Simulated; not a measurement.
Charge transition levels of In started on a Si site next to H started midway between two neighbours in α-quartz SiO2

Supercell of 73 atoms (a = 9.902 Å, b = 9.902 Å, c = 10.886 Å, α = 90.00°, β = 90.00°, γ = 120.00°), the single k point (¼, ¼, ¼) without its symmetry partners, the program with PAW and plane waves, without spin–orbit coupling. Each charge state was relaxed with PBEsol; other functionals are single points on PBEsol atoms; where several starts ran, each row takes the lowest. The valence top and gap of the host come from its small cell on a dense mesh, with the band extrema sought between the mesh points, lined up by the mean potential. Energies hold the monopole and alignment terms (assumed dielectric constant 4.5) and put the Fermi level at the host's valence top.

PBEsol (host gap 5.72 eV):

| charge | energy less that of q = 0 (eV) | moment (μB) | nearest atoms to the placed atom or the middle of the vacant sites (Å) |
| --- | --- | --- | --- |
| 0 | 0.000 | 0 (no spin) | O 1.96, O 1.98, O 1.98, O 2.15 |
| −1 | 5.479 | 1.0 | O 2.06, O 2.07, O 2.09, O 2.35 |

Problem. Where do the PBEsol transition levels lie? A level (q/q′) is [E(q′) − E(q)]/(q − q′).

Solution. Among the charges computed, from the valence top: (0/−1) at 5.48 eV.

HSE06 (host gap 7.67 eV):

```csv
charge,energy less that of q = 0 (eV),moment (μB),nearest atoms to the placed atom or the middle of the vacant sites (Å)
0,0.000,0 (no spin),"O 1.96, O 1.98, O 1.98, O 2.15"
−1,6.935,1.0,"O 2.06, O 2.07, O 2.09, O 2.35"
```

Problem. Where do the HSE06 transition levels lie? A level (q/q′) is [E(q′) − E(q)]/(q − q′).

Solution. Among the charges computed, from the valence top: (0/−1) at 6.93 eV.

Problem. By HSE06 the formation energies against the elements at the valence top are 5.05 eV (q = 0), 11.99 eV (q = −1). Which of these states is stable with the Fermi level 1.92 eV above the valence top?

Solution. E(q) + q·E_F gives 5.05 eV (q = 0), 10.07 eV (q = −1), so q = 0 (charges beyond the list could lie lower).

A level within a few tenths of an eV of an edge may be shallow, or near the edge only because that functional's gap is too small. A cell of this size at one k point can't place a shallow carrier.

Semilocal functionals tend to spread a hole or an electron that a hybrid traps, and a hybrid on PBEsol atoms lacks the distortion that traps it.

Each state relaxed from few starts and may have missed a lower structure; the structure can change with the charge, also beyond the atoms listed.

The acceptor level lies high in the HSE06 gap, at 6.93 eV, so between the two charges computed the neutral complex is favoured over most of the gap. This fits hydrogen compensation: trivalent In on a Si site lacks one electron, which H supplies, probably by binding as a proton to a neighbouring oxygen. The hole that would let In accept an electron easily is then already filled, and a further electron must enter a state of conduction-band parentage.

The extra electron lengthens all four listed In–O distances, the longest from 2.15 to 2.35 Å, which leaves that contact weak. Together with the moment of 1.0 μB, this suggests an electron in an In 5s–O 2p antibonding orbital, roughly In(II), rather than a neutral H atom released beside In(III). A spin density would be needed to confirm it. HSE06 thus points to a deep electron trap, whereas the PBEsol level is too close to the conduction edge to decide. Without separated In and H as a reference, the pair's binding energy remains open.

Cost: 16 of the runs behind this needed 1.5 s to 23 min of wall time each (median 13 s), on 2 to 8 threads of Arm Neoverse V2 (where recorded), plus one NVIDIA GB200 or GB300 GPU for 11 of the runs. Of these: PBEsol single point (6 runs), 1.5 to 27 s each on 7 to 8 threads, plus one NVIDIA GB300 GPU for 4 of the runs; HSE06 single point (8 runs), 2.8 s to 23 min each on 2 to 8 threads, plus one NVIDIA GB200 or GB300 GPU for 5 of the runs. The times give a sense of scale, and aren't a controlled comparison. Some machines were shared, so the times are rough. The program was a development build.
